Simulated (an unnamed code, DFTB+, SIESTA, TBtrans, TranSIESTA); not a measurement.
# Transport through H2 in line between two Li chains (relaxed at zero bias, lead layers held), part 2 of 5

A study of how the conductance of H2 in line between two Li chains (relaxed at zero bias, lead layers held) changes with the level of theory. The current runs along the third cell vector; the first and last atoms are layers of the leads.

SIESTA 5.4.2, the unnamed code, TranSIESTA 5.4.2, TBtrans 5.4.2 and DFTB+ 25.1; PBE, numerical atomic orbitals (DZP), PseudoDojo norm-conserving files converted to PSML; other levels are named step by step (the session's first sound run).

So far. Step 3 (The same cell by plane waves): The transmission at the Fermi level comes to 0.578.

**4. Bulk run of the lead**

This step: PBE, numerical atomic orbitals (DZP), PseudoDojo norm-conserving files converted to PSML; periodic bulk run (SIESTA 5.4.2).

System of this step: principal layer of the lead. The cell holds 3 atoms: 3 Li. Cell: a = 9.000 Å, b = 9.000 Å, c = 8.850 Å, α = 90.0°, β = 90.0°, γ = 90.0°. Vacuum lies along a and b. The structure's axis is c.

The half-infinite leads enter through self-energies, which come from the Hamiltonian of one bulk principal layer. This run also gives the lead's Fermi level, to which the junction is matched.

ELEC.fdf reads:

```
SystemLabel ELEC
NumberOfAtoms 3
NumberOfSpecies 2
%block ChemicalSpeciesLabel
  1 3 Li
  2 1 H
%endblock ChemicalSpeciesLabel
LatticeConstant 1.0 Ang
%block LatticeVectors
  9.000000 0.000000 0.000000
  0.000000 9.000000 0.000000
  0.000000 0.000000 8.850000
%endblock LatticeVectors
AtomicCoordinatesFormat Ang
%block AtomicCoordinatesAndAtomicSpecies
  4.500000 4.500000 1.475000 1
  4.500000 4.500000 4.425000 1
  4.500000 4.500000 7.375000 1
%endblock AtomicCoordinatesAndAtomicSpecies
XC.Functional GGA
XC.Authors PBE
PAO.BasisSize DZP
PAO.EnergyShift 0.01 Ry
PAO.SplitNorm 0.15
Mesh.Cutoff 300 Ry
ElectronicTemperature 300 K
Spin non-polarized
MaxSCFIterations 200
SCF.MustConverge true
SCF.DM.Tolerance 0.0001
SCF.H.Tolerance 0.001 eV
SCF.Mixer.Method Pulay
SCF.Mixer.Weight 0.1
SCF.Mixer.History 10
WriteMullikenPop 1
PAO.Polarization.NonPerturbative true
%block kgrid.MonkhorstPack
  1 0 0 0.0
  0 1 0 0.0
  0 0 34 0.0
%endblock kgrid.MonkhorstPack
Diag.ParallelOverK true
TS.HS.Save true
TS.DE.Save true
```

Command:

```
$ OMP_NUM_THREADS=1 mpirun -n 2 siesta ELEC.fdf > dzp.lead.out
```

What it wrote:

```text
[set-up: chosen lines alone; mixer, timer, moment and ruler lines and repeats of a warning are left out throughout]
                           *  WELCOME TO SIESTA  *
reinit: Reading from file ELEC.fdf
reinit: System Label: ELEC
Semicore shell(s) with  2 electrons included in the valence for Li
%block PAO.Basis                 # Define Basis set
# WARNING: This information might be incomplete!
Li                    3                    # Species label, number of l-shells
 n=1   0   1                         # n, l, Nzeta
   2.447
   1.000
 n=2   0   2                         # n, l, Nzeta
   8.986      6.783
   1.000      1.000
 n=2   1   1                         # n, l, Nzeta
   8.986
   1.000
H                     2                    # Species label, number of l-shells
 n=1   0   2                         # n, l, Nzeta
   5.233      3.529
   1.000      1.000
 n=2   1   1                         # n, l, Nzeta
   5.233
   1.000
%endblock PAO.Basis
siesta: System type = bulk
initatomlists: Number of atoms, orbitals, and projectors:      3    18    24
redata: Spin configuration                          = none
redata: Mesh Cutoff                                 =   300.0000 Ry
redata: Max. number of SCF Iter                     =      200
Total number of electrons:     9.000000
siesta: k-grid: Number of k-points = 18
Attempting to read DM from file... Failed...
InitMesh: MESH = 96 x 96 x 96 = 884736
InitMesh: Mesh cutoff (required, used) =   300.000   314.456 Ry
[...]
iscf     Eharris(eV)        E_KS(eV)     FreeEng(eV)     dDmax    Ef(eV) dHmax(eV)
   scf:    1     -584.831377     -584.169948     -584.174345  0.687006 -3.631096  0.325367
   scf:    2     -584.170053     -584.170001     -584.174397  0.000983 -3.605451  0.290753
   scf:    3     -584.170430     -584.170219     -584.174610  0.008578 -3.385105  0.006179
   scf:    4     -584.170216     -584.170217     -584.174611  0.000112 -3.385257  0.001193
   scf:    5     -584.170218     -584.170218     -584.174611  0.000023 -3.384618  0.000297
SCF Convergence by DM+H criterion
max |DM_out - DM_in|         :     0.0000228470
max |H_out - H_in|      (eV) :     0.0002968947
SCF cycle converged after 5 iterations
[...]
siesta: E_KS(eV) =             -584.1702
[...]
Max    0.000000    constrained
[...]
siesta: Final energy (eV):
siesta:  Band Struct. =    -320.157019
siesta:       Kinetic =     422.618646
siesta:       Hartree =     266.096649
siesta:         Edftu =       0.000000
siesta:       Eso     =       0.000000
siesta:    Ext. field =       0.000000
siesta:         Exch. =    -125.861397
siesta:         Corr. =      -6.284397
siesta:     Bulk bias =       0.000000
siesta:   Exch.-corr. =    -132.145794
siesta:  Ion-electron =   -1105.179674
siesta:       Ion-ion =     -35.560045
siesta:       Ekinion =       0.000000
siesta: D3 dispersion =       0.000000
siesta:         Total =    -584.170218
siesta:         Fermi =      -3.384618
[...]
WARNING: BASIS_ENTHALPY and BASIS_HARRIS_ENTHALPY files are deprecated. They will be removed in future releases.
[...]
Mulliken Atomic Populations:
Atom #   charge [q] valence [e]  Species
     1    -0.000000    3.000000  Li
     2     0.000000    3.000000  Li
     3     0.000000    3.000000  Li
--------------------
 Total    -0.000000
[...]
Job completed
Job completed
```

Hardware: 2 MPI ranks of Intel Xeon Platinum 8375C at 2.90GHz (Ice Lake), shared host.

Numbers from this step:

| Item | Value |
| --- | --- |
| free energy | -584.1746 eV |
| Fermi energy | -3.385 eV |
| orbitals | 18 |
| largest coupling past the next principal layer | 0 eV |

SIESTA lists orbital radii in bohr. The longest on the lead's atoms, 8.99 bohr, is 4.76 Å, so two such orbitals overlap up to 9.51 Å; the nearest atoms of layers two apart are 11.80 Å apart. The projectors of the pseudopotentials let the Hamiltonian reach a little farther than the overlap.

The open system couples each principal layer to its neighbours alone. The stored Hamiltonian has no element past the next layer.

**5. Self-consistent junction, 0 V, case PBE, DZP**

This step: PBE, numerical atomic orbitals (DZP), PseudoDojo norm-conserving files converted to PSML; open system by non-equilibrium Green functions (TranSIESTA 5.4.2).

System of this step: H2 in line between two Li chains as built, then relaxed. The cell holds 12 atoms: 10 Li and 2 H. Its edges and angles: a = 9.000 Å, b = 9.000 Å, c = 30.650 Å, α = 90.0°, β = 90.0°, γ = 90.0°. Regions: left electrode layer, 3 atoms (3 Li); scattering region, 6 atoms (4 Li and 2 H); right electrode layer, 3 atoms (3 Li). Vacuum lies along a and b. The structure's axis is c.

The scattering region is made self-consistent with the leads attached; the density comes from a contour in the complex plane, and the charge is free to flow in or out.

DEV.fdf reads:

```
SystemLabel DEV
NumberOfAtoms 12
NumberOfSpecies 2
%block ChemicalSpeciesLabel
  1 3 Li
  2 1 H
%endblock ChemicalSpeciesLabel
LatticeConstant 1.0 Ang
%block LatticeVectors
  9.000000 0.000000 0.000000
  0.000000 9.000000 0.000000
  0.000000 0.000000 30.650400
%endblock LatticeVectors
AtomicCoordinatesFormat Ang
%block AtomicCoordinatesAndAtomicSpecies
  4.500000 4.500000 1.475000 1
  4.500000 4.500000 4.425000 1
  4.500000 4.500000 7.375000 1
  4.500000 4.500000 10.178284 1
  4.500000 4.500000 12.900183 1
  4.500000 4.500000 14.910497 2
  4.500000 4.500000 15.739903 2
  4.500000 4.500000 17.750216 1
  4.500000 4.500000 20.472116 1
  4.500000 4.500000 23.275400 1
  4.500000 4.500000 26.225400 1
  4.500000 4.500000 29.175400 1
%endblock AtomicCoordinatesAndAtomicSpecies
XC.Functional GGA
XC.Authors PBE
PAO.BasisSize DZP
PAO.EnergyShift 0.01 Ry
PAO.SplitNorm 0.15
Mesh.Cutoff 300 Ry
ElectronicTemperature 300 K
Spin non-polarized
MaxSCFIterations 200
SCF.MustConverge true
SCF.DM.Tolerance 0.002
SCF.H.Tolerance 0.03 eV
TS.SCF.DM.Tolerance 0.0001
TS.SCF.H.Tolerance 2.205e-04 Ry
SCF.Mixer.Method Pulay
SCF.Mixer.Weight 0.1
SCF.Mixer.History 10
WriteMullikenPop 1
PAO.Polarization.NonPerturbative true
%block kgrid.MonkhorstPack
  1 0 0 0.0
  0 1 0 0.0
  0 0 5 0.0
%endblock kgrid.MonkhorstPack
%block TS.Elecs
  Left
  Right
%endblock TS.Elecs
%block TS.Elec.Left
  HS ELEC.TSHS
  DM-init bulk
  chemical-potential Left
  semi-inf-direction -A3
  electrode-position 1
  bulk true
  Eta 0.0001 eV
  Out-of-core true
  tbt.Out-of-core false
%endblock TS.Elec.Left
%block TS.Elec.Right
  HS ELEC.TSHS
  DM-init bulk
  chemical-potential Right
  semi-inf-direction +A3
  electrode-position end -1
  bulk true
  Eta 0.0001 eV
  Out-of-core true
  tbt.Out-of-core false
%endblock TS.Elec.Right
%block TS.ChemPots
  Left
  Right
%endblock TS.ChemPots
%block TS.ChemPot.Left
  mu V/2
  contour.eq
    begin
      C-Left
      T-Left
    end
%endblock TS.ChemPot.Left
%block TS.Contour.C-Left
  part circle
  from -70.0 eV + V/2 to -10 kT + V/2
  points 40
  method g-legendre
%endblock TS.Contour.C-Left
%block TS.Contour.T-Left
  part tail
  from prev to inf
  points 10
  method g-fermi
%endblock TS.Contour.T-Left
%block TS.ChemPot.Right
  mu -V/2
  contour.eq
    begin
      C-Right
      T-Right
    end
%endblock TS.ChemPot.Right
%block TS.Contour.C-Right
  part circle
  from -70.0 eV - V/2 to -10 kT - V/2
  points 40
  method g-legendre
%endblock TS.Contour.C-Right
%block TS.Contour.T-Right
  part tail
  from prev to inf
  points 10
  method g-fermi
%endblock TS.Contour.T-Right
TS.Elecs.Neglect.Principal true
TS.Contours.Eq.Pole 2.5 eV
%block TS.Contours.nEq
  neq
%endblock TS.Contours.nEq
%block TS.Contour.nEq.neq
  part line
  from -|V|/2 - 5 kT to |V|/2 + 5 kT
  delta 0.02 eV
  method mid-rule
%endblock TS.Contour.nEq.neq
SaveElectrostaticPotential true
DM.UseSaveDM true
SolutionMethod transiesta
TS.Voltage 0 eV
TS.SCF.dQ.Converge false
TS.Contours.nEq.Eta 0.005 eV
```

Command:

```
$ OMP_NUM_THREADS=1 mpirun -n 2 siesta DEV.fdf > dzp.scf0.out
```

What it wrote:

```text
[set-up: chosen lines alone; mixer, timer, moment and ruler lines and repeats of a warning are left out throughout]
                           *  WELCOME TO SIESTA  *
reinit: Reading from file DEV.fdf
reinit: System Label: DEV
Semicore shell(s) with  2 electrons included in the valence for Li
# WARNING: This information might be incomplete!
siesta: System type = bulk
initatomlists: Number of atoms, orbitals, and projectors:     12    70    90
redata: Spin configuration                          = none
redata: Mesh Cutoff                                 =   300.0000 Ry
redata: Max. number of SCF Iter                     =      200
Total number of electrons:    32.000000
siesta: k-grid: Number of k-points = 3
ts: Voltage                                         =    0.0000 Volts
ts: Electronic temperature                          =  300.000000 K
ts: Solution method                                 =    BTD
ts:           >> Electrodes <<
ts: >> Left
ts:   Semi-infinite direction for electrode         = negative wrt. E3
ts:   Chemical shift                                =    0.000000 eV
ts:   Electronic temperature                        =  300.000000 K
ts:   Bulk H, S in electrode region                 =    T
ts: >> Right
ts:   Semi-infinite direction for electrode         = positive wrt. E3
ts:   Chemical shift                                =    0.000000 eV
ts:   Electronic temperature                        =  300.000000 K
ts:   Bulk H, S in electrode region                 =    T
ts:            >> Residual contour <<
ts:    Number of poles                              =   16
ts:          >> Equilibrium contour <<
 Left principal cell is perfect!
 Right principal cell is perfect!
Attempting to read DM, EDM from TSDE file... Failed...
Attempting to read DM from file... Failed...
transiesta: Initialization run using siesta
InitMesh: MESH = 96 x 96 x 320 = 2949120
InitMesh: Mesh cutoff (required, used) =   300.000   301.252 Ry
[...]
iscf     Eharris(eV)        E_KS(eV)     FreeEng(eV)     dDmax    Ef(eV) dHmax(eV)
   scf:    1    -1982.229907    -1978.004921    -1978.010013  0.891393 -3.609011  2.193668
   scf:    2    -1978.065160    -1978.166677    -1978.174386  0.045266 -3.654771  2.137998
   scf:    3    -1978.243290    -1978.214687    -1978.222510  0.008604 -3.619684  1.311879
   scf:    4    -1978.281393    -1978.252211    -1978.261513  0.022979 -3.579635  1.298438
   scf:    5    -1978.312151    -1978.289220    -1978.300080  0.050937 -3.473580  0.202405
   scf:    6    -1978.285396    -1978.289207    -1978.300131  0.004938 -3.462958  0.369686
   scf:    7    -1978.291651    -1978.291848    -1978.301984  0.003866 -3.440628  0.062399
   scf:    8    -1978.291332    -1978.291725    -1978.302152  0.003950 -3.427734  0.028452
   scf:    9    -1978.291979    -1978.291862    -1978.302195  0.001821 -3.426733  0.012668
SCF Convergence by DM+H criterion
max |DM_out - DM_in|         :     0.0018210879
max |H_out - H_in|      (eV) :     0.0126683925
SCF cycle converged after 9 iterations
[...]
*  WELCOME TO TRANSIESTA  *
[...]
transiesta: Initializing bulk DM in electrodes.
[...]
transiesta: Charge distribution, target =     32.00000
Total charge                  [Q]  :     31.97515
Device                        [D]  :     13.42111
Left                          [E1] :     8.48522
Left                 / device [C1] :     0.53441
Right                         [E2] :     8.48522
Right                / device [C2] :     0.53441
Other                         [O]  :      0.51478
Excess charge                [dQ]  : -2.48468E-02
ts-q:         D        E1        C1        E2        C2         dQ
ts-q:    13.670     8.485     0.489     8.485     0.489  0.134E+00
[...]
iscf     Eharris(eV)        E_KS(eV)     FreeEng(eV)     dDmax    Ef(eV) dHmax(eV)
ts-scf:    1    -2064.029063    -2063.303138    -2063.303138  0.095810 -3.426733  0.484632
ts-q:    13.555     8.485     0.481     8.485     0.481  0.196E-02
ts-scf:    2    -2062.350783    -2062.845900    -2062.845900  0.014753 -3.426733  0.331686
ts-q:    13.588     8.485     0.481     8.485     0.481  0.351E-01
ts-scf:    3    -2063.080103    -2062.962107    -2062.962107  0.005018 -3.426733  0.054621
ts-q:    13.580     8.485     0.478     8.485     0.478  0.210E-01
ts-scf:    4    -2062.867654    -2062.915910    -2062.915910  0.003874 -3.426733  0.056713
ts-q:    13.578     8.485     0.478     8.485     0.478  0.182E-01
ts-scf:    5    -2063.002646    -2062.959450    -2062.959450  0.001548 -3.426733  0.013373
ts-q:    13.578     8.485     0.478     8.485     0.478  0.190E-01
ts-scf:    6    -2062.964977    -2062.962170    -2062.962170  0.000095 -3.426733  0.009882
ts-q:    13.581     8.485     0.478     8.485     0.478  0.234E-01
ts-scf:    7    -2062.988119    -2062.974903    -2062.974903  0.000844 -3.426733  0.014501
ts-q:    13.580     8.485     0.478     8.485     0.478  0.212E-01
ts-scf:    8    -2062.958598    -2062.966881    -2062.966881  0.000353 -3.426733  0.003668
ts-q:    13.580     8.485     0.478     8.485     0.478  0.209E-01
ts-scf:    9    -2062.960393    -2062.963656    -2062.963656  0.000053 -3.426733  0.000101
SCF Convergence by DM+H criterion
max |DM_out - DM_in|         :     0.0000526874
max |H_out - H_in|      (eV) :     0.0001009820
     Q(TS) - Q(dev)          :     0.0208711956
SCF cycle converged after 9 iterations
[...]
siesta: E_KS(eV) =            -1978.4401
[...]
Max    0.181781    constrained
[...]
Max    0.181781    constrained
[...]
transiesta: Charge distribution, target =     32.00000
Total charge                  [Q]  :     32.02087
Device                        [D]  :     13.57955
Left                          [E1] :     8.48522
Left                 / device [C1] :     0.47805
Right                         [E2] :     8.48522
Right                / device [C2] :     0.47805
Other                         [O]  :      0.51478
Excess charge                [dQ]  :  2.08712E-02
[...]
siesta: Final energy (eV):
siesta:  Band Struct. =   -1092.480283
siesta:       Kinetic =    1438.428613
siesta:       Hartree =     931.478696
siesta:         Edftu =       0.000000
siesta:       Eso     =       0.000000
siesta:    Ext. field =       0.000000
siesta:         Exch. =    -437.292856
siesta:         Corr. =     -22.237616
siesta:     Bulk bias =       0.000000
siesta:   Exch.-corr. =    -459.530471
siesta:  Ion-electron =   -3803.412638
siesta:       Ion-ion =     -85.404306
siesta:       Ekinion =       0.000000
siesta: D3 dispersion =       0.000000
siesta:         Total =   -1978.440106
ts:         E-dN  =       0.000000
ts:     Band Stru =    -453.630085
ts:       Kinetic =     593.725482
ts:      Ion-elec =   -3043.233056
ts:         Total =   -2062.963656
siesta:         Fermi =      -3.426733
siesta: Atomic forces (eV/Ang):
siesta:      1   -0.000000   -0.000000   -0.001618
siesta:      2   -0.000000   -0.000000    0.093344
siesta:      3   -0.000000    0.000000   -0.089163
siesta:      4   -0.000000    0.000000   -0.181781
siesta:      5    0.000000   -0.000000   -0.023738
siesta:      6    0.000000    0.000000    0.071898
siesta:      7    0.000000    0.000000   -0.071899
siesta:      8    0.000000    0.000000    0.023740
siesta:      9   -0.000000    0.000000    0.181780
siesta:     10   -0.000000   -0.000000    0.089163
siesta:     11    0.000000   -0.000000   -0.093344
siesta:     12   -0.000000    0.000000    0.001618
siesta: ----------------------------------------
siesta:    Tot   -0.000000    0.000000   -0.000000
[...]
WARNING: BASIS_ENTHALPY and BASIS_HARRIS_ENTHALPY files are deprecated. They will be removed in future releases.
[...]
Mulliken Atomic Populations:
Atom #   charge [q] valence [e]  Species
     1    -0.000004    3.000004  Li
     2    -0.006670    3.006670  Li
     3     0.025038    2.974962  Li
     4     0.030944    2.969056  Li
     5    -0.036609    3.036609  Li
     6    -0.023135    1.023135  H
     7    -0.023135    1.023135  H
     8    -0.036609    3.036609  Li
     9     0.030944    2.969056  Li
    10     0.025038    2.974962  Li
    11    -0.006670    3.006670  Li
    12    -0.000004    3.000004  Li
--------------------
 Total    -0.020871
dhscf: Vacuum level (max, mean) =   -0.082978   -0.214056 eV
[...]
Job completed
Job completed
```

This step gave:

| Property | Result |
| --- | --- |
| orbitals | 70 |
| excess charge of the open region | 0.0209 e |

The open region is not held to a fixed charge; it ends 0.021 electron over neutrality, which is small.

[end of part 2 of 5]

[Logs are printed without paths, hosts, clocks, repeated set-up lines and the standing remarks that a program may print on its own settings, such as how far it seeks lower states.]

[Hosts, paths, dates, database ids (printed as entryN), source tags and the programs' standing remarks are cut or masked in the printed files.]

[The hand estimate by Mott's formula is printed only where it lies within 25 % of the full integral.]
